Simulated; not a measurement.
Method: DFT PBE, scalar-relativistic, plane waves, PAW. Settings: cutoff 420 eV, Γ-centred meshes spaced at most about 0.3 Å⁻¹, and about 0.25 Å⁻¹ or finer for metals (2π included), Gaussian smearing. No spin polarisation.

All energies are static (0 K, no zero-point motion).

Task: Order these relaxed structures of Be₂ZnSO₃ by energy, lowest first, with the energy over the lowest of them.
A.

```
CELL_PARAMETERS angstrom
5.85760 -1.37918 0.00000
5.85760 1.37918 0.00000
-1.37266 0.00000 4.53936
ATOMIC_POSITIONS crystal
Be 0.69088 0.69088 0.57506
Be 0.21865 0.21865 0.07632
Zn 0.98477 0.98477 0.17529
S 0.89204 0.89204 0.66619
O 0.15553 0.15553 0.37297
O 0.68290 0.68290 0.89771
O 0.37523 0.37523 0.23646
```

B.

```
CELL_PARAMETERS angstrom
4.49000 0.00000 0.00000
-0.97030 4.55501 0.00000
-0.70954 -1.75624 4.29464
ATOMIC_POSITIONS crystal
Be 0.85444 0.59105 0.33187
Be 0.93027 0.93176 0.97913
Zn 0.47711 0.97888 0.47434
S 0.41882 0.26425 0.96496
O 0.76581 0.77530 0.62942
O 0.07301 0.76938 0.18436
O 0.73054 0.18936 0.18592
```

C.

```
CELL_PARAMETERS angstrom
2.73825 0.00000 0.00000
-1.36913 2.37140 0.00000
0.00000 0.00000 10.99981
ATOMIC_POSITIONS crystal
Be 0.33333 0.66667 0.09174
Be 0.66667 0.33333 0.29183
Zn 0.00000 0.00000 0.52694
S 0.33333 0.66667 0.80074
O 0.33333 0.66667 0.93852
O 0.66667 0.33333 0.13597
O 0.00000 0.00000 0.33524
```

Result: B (0 meV/atom), C (10 meV/atom), A (102 meV/atom). Forms: B P1; C P3m1; A Cm. All come from invented guesses. The lowest form computed isn't among them: it has space group Cm (No. 8), 14.0 Å³/atom and lies 34 meV/atom below the best shown.

The k mesh leaves some 4 meV/atom of noise in the energy of each metallic cell. Weakly bound directions are ill-defined at this level, which has no dispersion term (P3m1), and this can change margins and order among such cells. Cells relaxed within their symmetry can be saddle points. Some structure types and database cells were kept out of the candidates from the start, so a known form may be missing.
